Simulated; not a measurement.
Elements on the sites of an ideal zinc blende lattice, at a guessed lattice constant:

```xyz
24
Lattice="-6.0737 -6.0737 0.0000 0.0000 6.0737 6.0737 -6.0737 6.0737 -6.0737" Properties=species:S:1:pos:R:3 pbc="T T T"
Se   -7.5922    4.5554   -4.5553
Se  -10.6290    1.5185   -4.5553
Se   -7.5922    1.5184   -1.5184
Se   -4.5553    4.5552   -1.5184
Se   -4.5553    1.5184    1.5184
Se   -1.5184    4.5553    1.5184
Se   -7.5922    7.5922   -1.5184
Se  -10.6290    4.5554   -1.5184
Se   -7.5922    4.5552    1.5184
Se   -4.5553    7.5921    1.5184
Se   -4.5553   -1.5184   -1.5184
Se   -1.5184    1.5184   -1.5184
Ag   -3.0369   -3.0369    0.0000
Ag   -9.1106    0.0001   -3.0369
Ag   -6.0737    3.0369   -3.0369
Ag   -3.0369    0.0000    3.0369
Ag    0.0000    3.0369    3.0369
Ag   -9.1106    3.0369    0.0000
Ag   -6.0737    3.0368    3.0369
Ag   -3.0369    6.0737    3.0369
Sn    0.0000    0.0000    0.0000
Sn   -6.0737   -0.0001    0.0000
Sn   -3.0369    3.0368    0.0000
Sn   -6.0737    6.0738    0.0000
```

Cell and atoms were relaxed without symmetry on coarser meshes and computed once more. The calculation used an electronic-structure code, DFT PBE, scalar-relativistic, plane waves, PAW.

Settings: cutoff 420 eV, Γ-centred mesh 5×5×3 on the computed 24-atom cell, Gaussian smearing of 0.10 eV; no spin polarisation.

The relaxation ran on 2×2×2 (shifted) and then 3×3×2 k points with a smearing of 0.1 eV, from sites shaken by 0.02 Å.

**Question.** What does the relaxation give?

**Answer.** A volume of 28.65 Å³/atom and no gap on the mesh. It lies 0.22 eV/atom below the elements' standard states (static lattices, no corrections for gases). The atoms leave their sites by 0.14 Å (root mean square) and 0.31 Å at most, and the cell stretches by up to 1.2 % at fixed volume.

```yaml
crystal:
  lattice:
    - [-6.11386, -6.08833, -0.00348]
    - [0.01315, 6.07897, 6.19819]
    - [-6.07790, 6.04775, -6.18081]
  atoms:
    - { symbol: Se, position: [0.33007, 0.16763, 0.90958] }
    - { symbol: Se, position: [0.83780, 0.16781, 0.91041] }
    - { symbol: Se, position: [0.66876, 0.33812, 0.58718] }
    - { symbol: Se, position: [0.16527, 0.33157, 0.58377] }
    - { symbol: Se, position: [0.50225, 0.49872, 0.24964] }
    - { symbol: Se, position: [0.99825, 0.50048, 0.25061] }
    - { symbol: Se, position: [0.33581, 0.67132, 0.90810] }
    - { symbol: Se, position: [0.83613, 0.67161, 0.94352] }
    - { symbol: Se, position: [0.66549, 0.81722, 0.58705] }
    - { symbol: Se, position: [0.15451, 0.81760, 0.58566] }
    - { symbol: Se, position: [0.50377, 0.00555, 0.23800] }
    - { symbol: Se, position: [0.00159, 0.00612, 0.25107] }
    - { symbol: Ag, position: [0.50220, 0.00525, 0.98423] }
    - { symbol: Ag, position: [0.81653, 0.15195, 0.65910] }
    - { symbol: Ag, position: [0.33358, 0.15252, 0.65753] }
    - { symbol: Ag, position: [0.48975, 0.49836, 0.99118] }
    - { symbol: Ag, position: [0.00972, 0.49838, 0.99169] }
    - { symbol: Ag, position: [0.83499, 0.66543, 0.69544] }
    - { symbol: Ag, position: [0.65470, 0.84117, 0.34159] }
    - { symbol: Ag, position: [0.18485, 0.84737, 0.33887] }
    - { symbol: Sn, position: [0.00549, 0.01077, 0.99062] }
    - { symbol: Sn, position: [0.65857, 0.31569, 0.34478] }
    - { symbol: Sn, position: [0.16925, 0.33833, 0.33554] }
    - { symbol: Sn, position: [0.34073, 0.68001, 0.66340] }
```

Cost: 2 runs of about 32 core-minutes in all (earlier runs that led there not counted), on Arm Neoverse V2 (shared hosts).